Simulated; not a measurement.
## ⁵⁷Fe Mössbauer parameters in FeBiO₃ at a changed volume

Cell: an entry of the Crystallography Open Database (COD), relaxed with PBE at fixed cell and then changed (volume scaled by 1.02, ions relaxed).

Space group R3c:H (No. 161); a = 5.6167, c = 13.9640 Å, γ = 120.00°.

| site | Wyckoff | site symmetry | x | y | z |
| --- | --- | --- | --- | --- | --- |
| Fe | 6a | 3. | 0.0000 | 0.0000 | 0.2168 |
| Bi | 6a | 3. | 0.0000 | 0.0000 | 0.9982 |
| O | 18b | 1 | 0.7711 | 0.6805 | 0.6203 |

One atom of each set is listed; the run and its k-mesh use a cell of 10 atoms with edges of 5.67, 5.67, 5.67 Å.

Level of theory: DFT, PBE, plane waves and PAW, scalar-relativistic, collinear spin, 420 eV cutoff, Γ-centred 8×8×8 k-points, Fermi–Dirac smearing 0.05 eV. Start moments as typed (μB): 5 on each Fe, none on the rest. The program fits them to the shells of the files, so those used differ somewhat.

Isomer shifts (against α-Fe) follow from the electron density at the nucleus, δ = α(ρ − ρ₀), with α = -0.366 mm s⁻¹ a₀³ and ρ₀ = 14904.00 a₀⁻³ from a line fitted to 10 measured compounds at this level of theory (rms miss 0.11 mm/s). ΔE_Q = ½eQV_zz(1 + η²/3)^½ with Q = 0.160 b for the 14.4 keV state. B_c is the Fermi-contact field along the atom's own moment; orbital and dipolar fields are not included.

(1) What would the ⁵⁷Fe spectrum's parameters be?

Results:

(1) 

```tsv
site	atoms	first shell	ρ − ρ₀ (a₀⁻³)	δ (mm/s)	ΔE_Q (mm/s)	η	|m| (μB)	B_c (T)
Fe	2	6 O at 1.99–2.09 Å	-1.62	0.59	0.09	0.00	3.28	-18.9
```



Runs of this kind can end above the lowest electronic state. The run finds no gap above 0.1 eV (a metal, or nearly one), so the gradients can move by 10 % or more with the k-mesh. Semilocal functionals can leave a metal where correlation in the d or f shell opens a gap in the real compound, and that would change the values at and beside Fe. With these PAW files V_zz is typically within 2 to 3 % of all-electron values, but misses above 10 % occur on Fe. Measured BiFeO3 orders antiferromagnetically, but in this run all moments are parallel, as the start or the cell imposes: fields and spin densities carried over to other atoms belong to this order alone, and gaps, moments and gradients can differ too. Semilocal functionals underestimate the core's spin polarisation, so contact fields of ionic iron come out too small in magnitude. On Fe B_c is a small difference of large parts, and can be wrong severalfold and even in sign.

Cost: the run behind this (10 atoms in its input) needed 1.9 min of wall time on 4 threads of Intel Xeon Platinum 8488C (Sapphire Rapids), with a peak memory of 1.3 GiB. Launch command: `dft run input.yaml --threads 4 --pin off --max-ram 8192MiB --backend cpu --events-out ev --progress --plain --runs-dir out`. The host was shared, so the time is rough. The program was a development build.
